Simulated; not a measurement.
This ZrS2 structure is the end of a relaxation. The cell was found from a structure generator's guess, not taken from experiment.

All numbers below come from an electronic-structure code, DFT PBE+D3(BJ), scalar-relativistic, plane waves, PAW. Cutoff 420 eV, Γ-centred mesh, Gaussian smearing, no spin polarisation.

This is a two-dimensional sheet: the third axis spans vacuum and isn't periodic.

```xyz
6
Lattice="3.6437 0.0000 0.0000 -1.8218 3.1555 0.0000 0.0000 0.0000 42.1422" Properties=species:S:1:pos:R:3 pbc="T T F"
Zr    0.0000    0.0000    8.3659
Zr    0.0000    2.1037   14.6341
S     1.8218    1.0518    9.8216
S     0.0000    2.1037    6.9047
S     0.0000    0.0000   16.0953
S     1.8218    1.0518   13.1784
```

Formation energies are uncorrected and refer to the elements' standard structures at the same level.

Question: What layer group does it have?

Answer: p-3m1 (No. 72). In-plane cell: a = 3.644 Å, b = 3.644 Å, γ = 120.0°, thickness 9.19 Å between the outermost nuclei. Zr at height 1.46 Å has 6 S at 2.56 Å; S at height 2.92 Å has 3 Zr at 2.56 Å; S at height 0.00 Å has 3 Zr at 2.56 Å.

Question: What is its formation energy per atom?

Answer: −1.529 eV/atom. It lies below the elements, which doesn't yet make it stable against other compounds or structures.

Question: Is it a metal?

Answer: No, the gap on the 12×12×1 mesh is 1.00 eV.

The last run used a 12×12×1 mesh for its 6-atom cell and Gaussian smearing of 0.02 eV. Kohn–Sham gaps at this level usually fall short of measured ones. Symmetry constrained the relaxation, so the result can be a saddle point.

Wall times with 6 atoms in the input, where recorded: PBE+D3(BJ) single point, 19 s; PBE+D3(BJ) cell relaxation (2 runs), 2.2 to 3 min each. They ran on one thread of Intel Xeon at 2.5 GHz (Skylake/Cascade Lake). Launch command: `dft run input.yaml --threads 1 --pin off --max-ram 2560MiB --backend cpu --events-out ev --progress --plain --runs-dir out`. Each time covers all that its run computed. The hosts were shared, so the times are rough. The program was a development build.
